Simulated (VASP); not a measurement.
# HfO2: single point with HSE06

Crystal: HfO2.

```
Hf O
1.0
     0.00000    2.65000    2.65000
     2.65000    0.00000    2.65000
     2.65000    2.65000    0.00000
Hf O
1 2
Direct
  0.00000 0.00000 0.00000
  0.25000 0.25000 0.25000
  0.75000 0.75000 0.75000
```

The cell was built by a generator and needn't be a form met in nature.

```yaml
Program: VASP 6.6.1
Task: single point
Functional: HSE06
Potentials_or_basis: VASP PAW PBE potentials, release 64 (Hf_pv, O)
Cutoff: 700 eV
k_mesh: 6 × 6 × 6
Occupations: gaussian, width 0.05 eV
Spin: no spin polarisation
```

| Item | Value |
| --- | --- |
| Pressure | -32.1 GPa |
| Band gap on the k mesh | 4.94 eV, direct |

Levels at points of the mesh, in eV from the valence-band top:
| k point | band 9 | band 10 | band 11 | band 12 | band 13 | band 14 |
| --- | --- | --- | --- | --- | --- | --- |
| (0.00, 0.00, 0.00) | -0.61 | -0.61 | -0.61 | 5.08 | 5.08 | 6.30 |
| (0.50, 0.00, 0.00) | -2.64 | -1.85 | -1.85 | 5.69 | 5.69 | 7.39 |
| (0.50, 0.50, 0.00) | -1.43 | -1.43 | 0.00 | 4.94 | 6.49 | 7.06 |

Wall time 20 min on 1 thread of Intel(R) Xeon(R) 6975P-C (Granite Rapids), with other jobs on the host, peak memory 0.29 GiB.

Caveat: the pressure on the cell as given is tens of GPa; the PAW data sets were made with another functional, which shifts forces and pressure a little; spin-orbit coupling is left out, which moves the levels of the heavy elements. A k mesh can miss the band edges.
